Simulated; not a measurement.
**InSb: a single-point run**

Wanted: a converged single-point run for InSb, and a check of what comes out. The structure is shown as the input types it. The cell is built on a prototype (NiAs type) and needn't be the phase found in nature.

Program: an electronic-structure code. Level of theory: density functional or hybrid calculation with the settings of its input, plane waves. These are calculated values, not measurements.

## 1. Starting point

Symmetry: P6_3/mmc, No. 194, hexagonal system. Conventional cell: a = 4.227 Å, b = 4.227 Å, c = 7.371 Å, α = 90.00°, β = 90.00°, γ = 120.00°. Around In (site symmetry -3m) lie 6 Sb at 3.06 Å. Around Sb (site symmetry -6m2) lie 6 In at 3.06 Å.

Coordinates:

```cif
data_structure
_symmetry_space_group_name_H-M 'P6_3/mmc'
_symmetry_Int_Tables_number 194
_cell_length_a 4.2266
_cell_length_b 4.2266
_cell_length_c 7.3709
_cell_angle_alpha 90.000
_cell_angle_beta 90.000
_cell_angle_gamma 120.000
_cell_volume 114.04
loop_
_atom_site_label
_atom_site_type_symbol
_atom_site_symmetry_multiplicity
_atom_site_Wyckoff_symbol
_atom_site_fract_x
_atom_site_fract_y
_atom_site_fract_z
_atom_site_occupancy
In1 In 2 a 0.00000 0.00000 0.00000 1
Sb1 Sb 2 c 0.33333 0.66667 0.25000 1
```

## 2. Input and run

input.yaml reads:

```yaml
crystal:
  lattice:
    - [4.226623708, 0.0, 0.0]
    - [-2.113311854, 3.6603635034, 0.0]
    - [0.0, 0.0, 7.370948232]
  atoms:
    - { symbol: In, position: [0.0, 0.0, 0.0] }
    - { symbol: In, position: [0.0, 0.0, 0.5] }
    - { symbol: Sb, position: [0.3333333333, 0.6666666667, 0.25] }
    - { symbol: Sb, position: [0.6666666667, 0.3333333333, 0.75] }
kpoints:
  mp_grid: { grid: [6, 6, 2] }
hamiltonian:
  xc: pbe
scf:
  occupations: { method: gaussian, width: 1.5 }
  n_extra_bands: 5
output:
  forces: true
  stress: true
  eigenvalues: true
```

The run is started by

```console
$ dft run input.yaml --threads 4 --pin off --max-ram 3686MiB --backend cpu --events-out ev --progress --plain --runs-dir out
```

What happens when this is run?

This run ends as converged. That alone doesn't make the input a sound one.

The suspect setting: scf.occupations.width is 1.5. Occupations are smeared over electronvolts, wider than many features of the bands.

The test: set scf.occupations.width to 0.2.

Time and hardware: of two timed runs behind this (inputs of 4 atoms), the shorter took 1.9 s of wall time and the longer 2.4 s, on 4 threads of Arm Neoverse N1. The hosts were shared, and the program was a development build.
